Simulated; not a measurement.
# Simulated XPS, UPS and emission spectra of CuI, part 2 of 4

Aim: the valence spectrum of CuI from He I to hard X-rays, and which orbitals make each feature.

DFT, PBEsol, plane-wave PAW, default files, scalar-relativistic (the session's first sound run).

So far. Step 2 (The base run): At this level the gap is 1.06 eV on the path.

## 3. With spin–orbit coupling

This step: DFT, PBEsol, plane-wave PAW, default files, with spin-orbit coupling.

Spin–orbit coupling splits and shifts levels of heavy atoms, so the bands are solved again with spinors.

The input, input.yaml:

```yaml
crystal:
  lattice:
    - [4.2537394295, 0.0, 0.0]
    - [0.0, 8.51185989, 0.0]
    - [-4.2492013865, 0.0, 6.0158311103]
  atoms:
    - { symbol: I, position: [0.98761681, 0.87473816, 0.51927583] }
    - { symbol: I, position: [0.98761681, 0.12526184, 0.01927583] }
    - { symbol: I, position: [0.97567191, 0.37517429, 0.51707121] }
    - { symbol: I, position: [0.97567191, 0.62482571, 0.01707121] }
    - { symbol: Cu, position: [0.73916597, 0.87608225, 0.76957505] }
    - { symbol: Cu, position: [0.73916597, 0.12391775, 0.26957505] }
    - { symbol: Cu, position: [0.7246473, 0.37359918, 0.76697891] }
    - { symbol: Cu, position: [0.7246473, 0.62640082, 0.26697891] }
kpoints:
  mp_grid: { grid: [8, 4, 4] }
  band_path:
    path:
      - [0.0, 0.0, 0.0]
      - [0.0, 0.5, 0.0]
      - [0.0, 0.5, 0.5]
      - [0.0, 0.0, 0.5]
      - [0.0, 0.0, 0.0]
      - [-0.5, 0.0, 0.5]
      - [-0.5, 0.5, 0.5]
      - [0.0, 0.5, 0.0]
      - [-0.5, 0.5, 0.0]
      - [-0.5, 0.0, 0.0]
    npoints: 10
scf:
  occupations: { method: fermi_dirac, width: 0.02 }
  n_extra_bands: 40
hamiltonian:
  xc: pbesol
  pseudopotentials: { kind: paw_fr }
output:
  forces: true
  stress: true
  dos:
    projected: true
    de: 0.05
    e_range: [-30, 12]
    nscf_kmesh: { grid: [12, 6, 8] }
    method: { smearing: { sigma: 0.08, scheme: gaussian } }
  fatbands: true
magnetization:
  noncollinear: true
  spin_orbit: true
```

The run is started by

```sh
> dft run input.yaml --threads 4 --pin off --max-ram 8192MiB --backend cpu --events-out ev --progress --plain --runs-dir out
```

Numbers of over 12 decimals in the logs are rounded to 6 here.

Log:

```text
scf.n_extra_bands = 40 over 144 filled bands (N_el = 144.0): the run solves 184 bands
Engine: dft, x86_64-unknown-linux-gnu
Pseudopotentials: kind: paw_fr
Pseudopotential: I, paw_fr, valence charge 17, recommended cutoff 420 eV (normal), I.paw#standard-fr
Pseudopotential: Cu, paw_fr, valence charge 19, recommended cutoff 420 eV (normal), Cu.paw#standard-fr
Functional definition: PBEsol
  exchange = pbesol_x
  correlation = pbesol_c
non-collinear run that drives no moment, with spin-orbit: no starting moment large enough to seed its density (crystal.atoms[].spin), no starting occupations that ask for one, no magnetisation constraint and no magnetic field, so the semilocal B_xc is pinned to zero
Crystal: 8 atoms, lattice volume = 217.817 Å³
Basis set: ecut = 420 eV, 4279 PW (Γ), exchange–correlation on 60×120×100 points (8 copies of the dense FFT grid, shifted against one another)
Bands: 184, of which v1, the nominal top of the filled ones, is band 144 counted from 1 (143 counted from 0)
Symmetry: 2 space group operations + 2 with time reversal
Magnetic group: BNS 7.25 (UNI 32), of the structure as read, at distance tolerance 6.0e-5 Å
k-points: 54 of 128 (time reversal used)
Projection manifold: j_resolved (fully-relativistic pseudo-atomic orbitals)
Non-local potential: I, projectors of the file, l = 0: 2, l = 1: 4, l = 2: 4, l = 3: 4
Non-local potential: Cu, projectors of the file, l = 0: 3, l = 1: 4, l = 2: 6, l = 3: 2
PAW form: soft (Blöchl's): semilocal exchange-correlation on the pseudo side does not see the compensation charge
PAW frozen core: I, regenerated for the run's functional, and the local potential with it (the file was generated under x = pbe(κ = 0.804, μ = 0.219515), c = pbe(β = 0.066725))
PAW frozen core: Cu, regenerated for the run's functional, and the local potential with it (the file was generated under x = pbe(κ = 0.804, μ = 0.219515), c = pbe(β = 0.066725))
PAW one-centre angular grid: I, 590 points (default); XC on 64 Gauss nodes
PAW one-centre angular grid: Cu, 590 points (default); XC on 64 Gauss nodes
Initial density: superposition of atomic densities (chi_scale 0.1, normalization cell, long waves kept (reshape's long-wave potential 0.01 eV rms))
Initial wavefunctions: pseudopotential atomic-orbital guess
Functional: x = pbesol(κ = 0.804, μ = 0.123457), c = pbesol(β = 0.046)
SCF iter   1: F=—  HF=-56102.012764 eV  |F-HF|=—  |Δ(HF+E_count)|=         —  Δρ=7.12e-2  dr2=1.25e1  dr2_m=0.00e0 (ungated)  ethr=3.10e-3  |M|=0.00e0 ∫|m|=0.00e0 μB  |m|>n=0.0e0 m-floor=0.0e0 τ_xc=0.0e0  β_m=0.30  ⟨swp⟩=8.7  Hψ=51958  notcnv=0  defer=758
preconditioner: auto → Resta (q_TF=auto, 2.546 Å⁻¹)  ε∞=4.9  [insulator: Δε(μ)=1.190 eV  Ē_g=10.767 eV  σ=0.020 eV  W_gap=1.00  n_scr=56 (ndim 8)  ℏωp=21.3 eV  f_vac=0.139  D(μ)=0.00/eV (n_scr^D=0)  ε∞_Penn≈4.9]
spin=Noncollinear: Resta preconditioning applied to the charge; magnetization (m_x, m_y, m_z) channels mix plain (no charge-response kernel on spin).
SCF iter   2: F=—  HF=-56099.215387 eV  |F-HF|=—  |Δ(HF+E_count)|=    2.80e0  Δρ=2.45e-2  dr2=2.41e0  dr2_m=0.00e0 (ungated)  ethr=3.10e-3  |M|=0.00e0 ∫|m|=0.00e0 μB  |m|>n=0.0e0 m-floor=0.0e0 τ_xc=0.0e0  β_m=0.34  ⟨swp⟩=2.6  Hψ=14741  notcnv=0  defer=1806
SCF iter   3: F=—  HF=-56098.545726 eV  |F-HF|=—  |Δ(HF+E_count)|=   6.70e-1  Δρ=1.48e-2  dr2=9.12e-1  dr2_m=0.00e0 (ungated)  ethr=1.68e-3  |M|=0.00e0 ∫|m|=0.00e0 μB  |m|>n=0.0e0 m-floor=0.0e0 τ_xc=0.0e0  β_m=0.46  ⟨swp⟩=3.0  Hψ=15650  notcnv=0  defer=1802
SCF iter   4: F=—  HF=-56098.372535 eV  |F-HF|=—  |Δ(HF+E_count)|=   1.73e-1  Δρ=1.06e-2  dr2=1.26e-1  dr2_m=0.00e0 (ungated)  ethr=6.34e-4  |M|=0.00e0 ∫|m|=0.00e0 μB  |m|>n=0.0e0 m-floor=0.0e0 τ_xc=0.0e0  β_m=0.73  ⟨swp⟩=3.0  Hψ=12728  notcnv=0  defer=1802
SCF iter   5: F=—  HF=-56098.397497 eV  |F-HF|=—  |Δ(HF+E_count)|=   2.50e-2  Δρ=5.35e-3  dr2=4.04e-2  dr2_m=0.00e0 (ungated)  ethr=8.78e-5  |M|=0.00e0 ∫|m|=0.00e0 μB  |m|>n=0.0e0 m-floor=0.0e0 τ_xc=0.0e0  β_m=0.67  ⟨swp⟩=2.1  Hψ=15560  notcnv=0  defer=1792
SCF iter   6: F=—  HF=-56098.394195 eV  |F-HF|=—  |Δ(HF+E_count)|=   3.30e-3  Δρ=2.07e-3  dr2=6.76e-3  dr2_m=0.00e0 (ungated)  ethr=2.81e-5  |M|=0.00e0 ∫|m|=0.00e0 μB  |m|>n=0.0e0 m-floor=0.0e0 τ_xc=0.0e0  β_m=0.84  ⟨swp⟩=2.0  Hψ=10672  notcnv=0  defer=1792
SCF iter   7: F=—  HF=-56098.394316 eV  |F-HF|=—  |Δ(HF+E_count)|=   1.20e-4  Δρ=1.10e-3  dr2=1.67e-3  dr2_m=0.00e0 (ungated)  ethr=4.70e-6  |M|=0.00e0 ∫|m|=0.00e0 μB  |m|>n=0.0e0 m-floor=0.0e0 τ_xc=0.0e0  β_m=0.59  ⟨swp⟩=2.0  Hψ=11848  notcnv=0  defer=1792
SCF iter   8: F=—  HF=-56098.393929 eV  |F-HF|=—  |Δ(HF+E_count)|=   3.86e-4  Δρ=2.12e-4  dr2=9.25e-5  dr2_m=0.00e0 (ungated)  ethr=1.16e-6  |M|=0.00e0 ∫|m|=0.00e0 μB  |m|>n=0.0e0 m-floor=0.0e0 τ_xc=0.0e0  β_m=0.71  ⟨swp⟩=2.0  Hψ=11241  notcnv=0  defer=1792
SCF iter   9: F=—  HF=-56098.393923 eV  |F-HF|=—  |Δ(HF+E_count)|=   5.96e-6  Δρ=8.42e-5  dr2=1.01e-5  dr2_m=0.00e0 (ungated)  ethr=6.42e-8  |M|=0.00e0 ∫|m|=0.00e0 μB  |m|>n=0.0e0 m-floor=0.0e0 τ_xc=0.0e0  β_m=0.85  ⟨swp⟩=2.0  Hψ=12122  notcnv=0  defer=1792
SCF iter  10: F=—  HF=-56098.393932 eV  |F-HF|=—  |Δ(HF+E_count)|=   9.00e-6  Δρ=1.16e-5  dr2=3.45e-7  dr2_m=0.00e0 (ungated)  ethr=6.99e-9  |M|=0.00e0 ∫|m|=0.00e0 μB  |m|>n=0.0e0 m-floor=0.0e0 τ_xc=0.0e0  β_m=0.93  ⟨swp⟩=2.0  Hψ=12032  notcnv=0  defer=1792
SCF iter  11: F=-56098.393933 eV  HF=-56098.393933 eV  |F-HF|=4.38e-8  |Δ(HF+E_count)|=   6.83e-7  Δρ=3.68e-6  dr2=2.87e-8  dr2_m=0.00e0 (ungated)  ethr=6.94e-11  |M|=0.00e0 ∫|m|=0.00e0 μB  |m|>n=0.0e0 m-floor=0.0e0 τ_xc=0.0e0  ⟨swp⟩=13.9  Hψ=60150  notcnv=0
SCF 1 converged in 11 iterations: F = -56098.393933 eV  dr2 = 2.87e-8
[...]
NSCF: frozen V_eff on 91 k-points
NSCF: frozen V_eff on 200 k-points
```

It took 17 min on 4 threads of Intel Xeon Platinum 8259CL at 2.50GHz (Skylake/Cascade Lake), shared host; peak memory 7.5 GiB.

The run was cut off at the time limit after its SCF cycle had converged; no result of it is taken.

## 4. With a Hubbard U

This step: DFT, PBEsol+U, plane-wave PAW, default files, scalar-relativistic.

Semilocal functionals spread d and f electrons too much; a Hubbard U localises them.

input.yaml, as its differences from that of step 3:

```diff
@@ -31,6 +31,7 @@
   occupations: { method: fermi_dirac, width: 0.02 }
-  n_extra_bands: 40
+  n_extra_bands: 20
 hamiltonian:
   xc: pbesol
-  pseudopotentials: { kind: paw_fr }
+  pseudopotentials: { kind: paw }
+  hubbard: [{ species: Cu, l: d, u_eff: 6 }]
 output:
@@ -43,6 +44,2 @@
     nscf_kmesh: { grid: [12, 6, 8] }
-    method: { smearing: { sigma: 0.08, scheme: gaussian } }
   fatbands: true
-magnetization:
-  noncollinear: true
-  spin_orbit: true
```

Log:

```text
I: projections on atomic orbitals take those of the free atom [Kr] 4d10 5s2 5p5, of charge +0.00 (hamiltonian.pseudopotentials.projection_atoms); the dataset's partial waves leave at most 9.4e-6 of an orbital's norm unspanned inside its sphere
Cu: projections on atomic orbitals take those of the free atom [Ne] 3s2 3p6 3d10 4s1, of charge +0.00 (hamiltonian.pseudopotentials.projection_atoms); the dataset's partial waves leave at most 2.0e-6 of an orbital's norm unspanned inside its sphere
[...]
Crystal: 8 atoms, lattice volume = 217.817 Å³
Basis set: ecut = 420 eV, 4279 PW (Γ), exchange–correlation on 60×120×100 points (8 copies of the dense FFT grid, shifted against one another)
Bands: 92, of which v1, the nominal top of the filled ones, is band 72 counted from 1 (71 counted from 0)
Symmetry: 2 space group operations
[...]
k-points: 54 of 128 (time reversal used)
[...]
SCF iter   1: F=—  HF=-56088.412455 eV  |F-HF|=—  |Δ(HF+E_count)|=         —  Δρ=7.26e-2  dr2=1.30e1  ethr=3.10e-3  ⟨swp⟩=7.4  Hψ=20356  notcnv=0  defer=223
[...]
SCF iter  11: F=-56084.278387 eV  HF=-56084.278387 eV  |F-HF|=6.59e-8  |Δ(HF+E_count)|=   3.65e-7  Δρ=7.67e-6  dr2=7.51e-8  ethr=6.94e-11  ⟨swp⟩=14.4  Hψ=28443  notcnv=0
SCF 1 converged in 11 iterations: F = -56084.278387 eV  dr2 = 7.51e-8
[...]
NSCF: frozen V_eff on 91 k-points
[...]
SCF converged after 11 iterations
Free energy (F): -56084.278387 eV
[...]
Internal energy: -56084.278387 eV  (E = F + TS)
E sigma→0 (E₀):  -56084.278387 eV
Fermi energy:    8.466166 eV
[...]
--- Forces (eV/Å), atoms counted from 1 ---
  atom   1  I     -0.00858954     0.00387237    -0.00419607
  atom   2  I     -0.00858954    -0.00387237    -0.00419607
  atom   3  I      0.01824977     0.00650674     0.00361199
  atom   4  I      0.01824977    -0.00650674     0.00361199
  atom   5  Cu    -0.01820691    -0.01620783    -0.00636193
  atom   6  Cu    -0.01820691     0.01620783    -0.00636193
  atom   7  Cu     0.00854665     0.02444580     0.00694629
  atom   8  Cu     0.00854665    -0.02444580     0.00694629
  max |Σ_I F_I| component: 5.74e-7 eV/Å
--- Stress (GPa, compression-positive) ---
       -0.644920       0.000000      -0.035100
        0.000000      -0.670328       0.000000
       -0.035100       0.000000      -0.651747
  P = ⅓ Tr σ = -0.6557 GPa (-6.557 kbar)
--- Band table (eV; the first three rows and the last of 54) ---
  k-point 0: bands = [... 68 lower, 6.5806, 7.4547, 7.4550, 7.4575, 9.4534, 10.8918, 11.1746, 11.8155, ... 16 higher]
  k-point 1: bands = [... 68 lower, 6.5837, 6.6575, 7.0783, 7.0799, 10.4805, 11.0224, 11.1091, 11.1096, ... 16 higher]
  k-point 2: bands = [... 68 lower, 6.5879, 6.5879, 6.5891, 6.5891, 10.4472, 10.4472, 11.5476, 11.5476, ... 16 higher]
  k-point 53: bands = [... 68 lower, 5.7043, 5.7043, 5.7275, 5.7275, 11.7704, 11.7704, 11.7995, 11.7995, ... 16 higher]
Occupation matrices written to <dir>
```

Elapsed: 3.1 min, on 4 threads; peak memory 3.5 GiB.

This step gave:

| Property | Result |
| --- | --- |
| free energy | -56084.2784 eV |
| Fermi energy | 8.466 eV |
| pressure | -0.6557 GPa |
| gap on the k-mesh | 1.996 eV |
| share of occupied states in no projected shell | 0.0087 of the occupied states in the window |
| gap on the path | 1.996 eV |
| least direct gap on the path | 1.996 eV |

Electronic bands along the path, in eV, zero at the valence-band maximum; v1 is the highest filled band, c1 the lowest empty one:

```
  point     v4     v3     v2     v1    c1    c2    c3    c4
      Γ  -0.88   0.00   0.00   0.00  2.00  3.43  3.72  4.36
halfway  -0.59  -0.49  -0.21  -0.05  2.55  3.63  4.03  4.20
      Z  -0.78  -0.77  -0.21  -0.20  3.38  3.39  3.88  3.89
halfway  -0.47  -0.46  -0.45  -0.45  3.14  3.15  4.00  4.01
      D  -1.00  -1.00  -0.99  -0.99  3.68  3.68  3.70  3.70
halfway  -0.92  -0.92  -0.91  -0.91  3.21  3.21  4.05  4.05
      B  -0.87  -0.87  -0.87  -0.87  2.99  2.99  4.09  4.09
halfway  -0.87  -0.80  -0.38  -0.38  3.02  3.56  3.65  3.65
      Γ  -0.88   0.00   0.00   0.00  2.00  3.43  3.72  4.36
halfway  -1.73  -1.52  -0.77  -0.21  3.38  3.88  4.33  4.33
      A  -2.14  -2.14  -0.88  -0.88  3.44  3.44  3.72  3.72
halfway  -2.08  -2.08  -1.19  -1.19  3.66  3.66  3.96  3.96
      E  -1.75  -1.75  -1.73  -1.73  4.31  4.31  4.34  4.34
halfway  -1.17  -1.16  -1.15  -1.15  4.08  4.10  4.18  4.20
      Z  -0.78  -0.77  -0.21  -0.20  3.38  3.39  3.88  3.89
halfway  -1.55  -1.51  -0.84  -0.84  4.29  4.32  4.75  4.78
     C2  -1.39  -1.38  -1.37  -1.36  4.37  4.38  4.39  4.40
halfway  -1.28  -1.28  -1.00  -1.00  3.48  3.49  5.06  5.07
     Y2  -0.88  -0.87  -0.87  -0.87  2.98  2.99  5.46  5.46
```

Of the projections kept (I s, I p, Cu s, Cu d, not projected), the largest for each band there; the rest of the weight can lie on other orbitals:

```
point        v4        v3        v2        v1                  c1                  c2                  c3                  c4
    Γ  I p 0.75  I p 0.77  I p 0.77  I p 0.77           Cu s 0.74  not projected 0.98           Cu s 0.45           Cu s 0.48
    Z  I p 0.73  I p 0.73  I p 0.77  I p 0.77           Cu s 0.63           Cu s 0.63  not projected 0.67  not projected 0.67
    D  I p 0.72  I p 0.72  I p 0.71  I p 0.71           Cu s 0.51           Cu s 0.51           Cu s 0.51           Cu s 0.51
    B  I p 0.76  I p 0.76  I p 0.76  I p 0.76           Cu s 0.59           Cu s 0.59  not projected 0.68  not projected 0.68
    Γ  I p 0.75  I p 0.77  I p 0.77  I p 0.77           Cu s 0.74  not projected 0.98           Cu s 0.45           Cu s 0.48
    A  I p 0.65  I p 0.65  I p 0.75  I p 0.75  not projected 0.98  not projected 0.98           Cu s 0.45           Cu s 0.45
```

This run's widths, added to any smearing of the DOS itself: Gaussian 0.3 eV, Lorentzian 0.2 eV plus 0.05 an eV of depth. The intensity by binding energy, zero at the valence-band maximum; values in % of the maximum within 13 eV:

```
binding energy (eV)  21.2 eV  40.8 eV  60 eV  1486.7 eV  9251.7 eV
                 -1     1.49    0.685  0.594       1.09       1.18
                  0     8.60     2.54   1.92       5.10       6.78
                  1     53.9     14.0   9.98       30.5       42.8
                  2     56.2     19.1   15.2       35.4       44.1
                  3     33.1     30.5   29.5       35.5       20.2
                  4     68.6     67.1   65.4       74.2       32.3
                  5     53.0     25.8   22.7       39.7       39.6
                  6     5.11     3.17   2.91       4.40       3.86
                  7     1.87     1.26   1.18       1.80       1.81
                  8     1.00    0.704  0.661       1.14       1.53
                  9    0.632    0.465  0.441      0.967       1.84
                 10    0.438    0.357  0.346       1.14       2.94
                 11    0.322    0.356  0.362       2.12       6.67
                 12        -    0.801  0.887       8.81       30.5
                 13        -     1.80   2.05       23.4       82.0
                 14        -    0.369  0.401       3.78       12.9
```

Maxima picked by a test of local sharpness, so broad peaks and shoulders can be missing; peaks within 0.45 eV of a curve's cut are left out. Valence peaks, by row:

```
photon energy (eV)  binding energy (eV)  height (% of the maximum within 13 eV)  main shell  its share (%)
              21.2                4.439                                     100        I 5p          62.64
              21.2                3.689                                   74.74       Cu 3d          79.03
              21.2                1.489                                   59.12        I 5p          88.74
              40.8                4.339                                   71.03       Cu 3d          90.42
              40.8                3.639                                     100       Cu 3d          98.21
                60                4.339                                   66.85       Cu 3d          97.32
                60                3.639                                     100       Cu 3d          99.49
              1487                12.74                                    28.5        I 5s          95.34
              1487                4.389                                   88.78       Cu 3d          66.99
              1487                3.639                                     100       Cu 3d          92.04
              1487                1.889                                    35.9        I 5p          63.32
              9252                12.74                                     100        I 5s          98.47
              9252                4.539                                   61.84        I 5p          86.18
              9252                1.489                                   46.99        I 5p          93.98
```

Spectra as before, but with a recipe of its own (widths, and in some runs the light), which changes peak heights and what is resolved: Gaussian 0.3 eV, Lorentzian 0.2 eV plus 0.05 times the binding energy, unpolarised light, analyser at 90°, Fermi edge at 77 K; some photon energies differ too.

The two runs compared:

```
                         quantity  this run  base run  difference
             gap on the path (eV)    1.9959     1.065       0.931
least direct gap on the path (eV)    1.9959     1.065       0.931
           gap on the k-mesh (eV)    1.9959    1.0650       0.931
```

The two runs differ clearly in the gap on the k-mesh: 2.00 eV against 1.06 eV.

(Part 2 of 4 ends here.)

[Logs are printed without paths, hosts, clocks, repeated set-up lines and the standing remarks that a program may print on its own settings, such as how far it seeks lower states.]

[Hosts, paths, dates, database ids (printed as entryN), source tags and the programs' standing remarks are cut or masked in the printed files.]

[Maps of the electrostatic potential energy from the program leave out the sawtooth potential of an applied field or a dipole correction, so their vacuum need not be flat; work functions include it.]

[Peak lists hold at most the 14 tallest peaks of each spectrum; further lines can be left out.]
